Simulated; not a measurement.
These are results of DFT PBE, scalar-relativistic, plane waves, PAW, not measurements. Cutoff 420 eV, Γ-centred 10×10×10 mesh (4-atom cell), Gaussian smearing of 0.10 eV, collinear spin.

The zero of energy is the elements' standard structures at the same level; no fitted shifts are applied. The references include crystalline Hg.

Problem. Find a candidate cubic metal made of Hg and Zr, with a formation energy near −0.08 eV/atom and a density near 13.08 g/cm³, in a cell of 4 atoms.

Solution. ZrHg₃, space group Pm-3m (No. 221). Zr has 12 Hg at 3.14 Å; Hg is surrounded by 4 Zr at 3.14 Å and 8 Hg at 3.14 Å.

Space group Pm-3m (No. 221). a = 4.447 Å, b = 4.447 Å, c = 4.447 Å, α = 90.00°, β = 90.00°, γ = 90.00°
| atom | site | symmetry | x | y | z |
| --- | --- | --- | --- | --- | --- |
| Zr | 1b | m-3m | 0.5000 | 0.5000 | 0.5000 |
| Hg | 3d | 4/mm.m | 0.0000 | 0.0000 | 0.5000 |

- Volume per atom: 21.99 Å³
- Density: 13.08 g/cm³
- Energy over the elements: −0.08 eV/atom
- Gap on the 10×10×10 mesh of the 4-atom cell: 0 eV (a metal)
- Net moment per atom: 0.00 μB
- Moment by site: all under 0.1 μB

It comes from a database structure that was distorted and then relaxed. Other answers may fit too; this one was computed.

Spin–orbit coupling, which can matter for Hg, is left out. A structure relaxed within its symmetry needn't be a true minimum. Site moments count only spheres around the atoms; the net moment includes the space between them.

Wall times with 4 to 8 atoms in the input, where recorded: PBE single point (2 runs), 11 to 13 s each; PBE cell relaxation (2 runs), 71 s to 3.4 min each. They ran on one thread of Intel Xeon at 2.5 GHz (Skylake/Cascade Lake). Each time covers all that its run computed. The hosts were shared, so the times are rough. The program was a development build.
